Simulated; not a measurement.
Is this TiO structure a true minimum?

The cell was found from a structure generator's guess, not taken from experiment.

Method: DFT PBE, scalar-relativistic, plane waves, PAW. Settings: cutoff 420 eV, Γ-centred mesh 20×20×18 on the computed 2-atom cell, Gaussian smearing of 0.10 eV; no spin polarisation.

The cell below (2 atoms, space group P4/mmm (No. 123)) is relaxed within its symmetry.

```cif
data_structure
_symmetry_space_group_name_H-M 'P 1'
_symmetry_Int_Tables_number 1
_cell_length_a 2.8561
_cell_length_b 2.8561
_cell_length_c 3.0108
_cell_angle_alpha 90.000
_cell_angle_beta 90.000
_cell_angle_gamma 90.000
_cell_volume 24.56
loop_
_atom_site_label
_atom_site_type_symbol
_atom_site_fract_x
_atom_site_fract_y
_atom_site_fract_z
_atom_site_occupancy
Ti1 Ti 0.50000 0.50000 0.50000 1
O1 O 0.00000 0.00000 0.50000 1
```

For the test a repeat of it with 4 atoms (edges 2.86, 2.86, 6.02 Å) was strained at random (σ = 1.5 % a component), the atoms were moved at random (σ = 0.10 Å), and all was relaxed again on a coarse 8×8×4 mesh (in the run’s order of axes) with 0.20 eV smearing, with no symmetry imposed.

No Hubbard U is applied to the open shell of Ti.

Q: Is the structure stable against such a distortion?

A: It doesn't return. The energy falls by 95 meV/atom on that mesh, the volume changes by -8.5 %, and the end has space group I4/mmm (No. 139) at a loose tolerance. Relaxed again on a 22×22×22 mesh with 0.10 eV smearing, the new structure lies 91 meV/atom below the first (mesh in the axes of the run's cell; the cell below is made exact in the group named). Space group I4/mmm (No. 139), tetragonal, a = 2.833 Å, c = 11.201 Å. Around Ti lie 4 O at 2.05 Å, 1 O at 2.46 Å and 5 Ti at 2.68–2.83 Å; O is surrounded by 4 Ti at 2.05 Å and 1 Ti at 2.46 Å.

```
CELL_PARAMETERS angstrom
-1.41649 1.41649 5.60038
1.41649 -1.41649 5.60038
1.41649 1.41649 -5.60038
ATOMIC_POSITIONS crystal
Ti 0.61967 0.61967 0.00000
Ti 0.38033 0.38033 0.00000
O 0.16049 0.16049 0.00000
O 0.83951 0.83951 0.00000
```

Wall-clock times, where recorded: PBE single point (4 atoms), 1.6 s; PBE cell relaxation (3 runs, 2 to 4 atoms), 62 s to 4.5 min each. They ran on one thread of Intel Xeon Platinum 8488C (Sapphire Rapids). Launch command: `dft run input.yaml --threads 1 --pin off --max-ram 2560MiB --backend cpu --events-out ev --progress --plain --runs-dir out`. The times give a sense of scale, and aren't a controlled comparison. The hosts were shared, so the times are rough. The program was a development build.
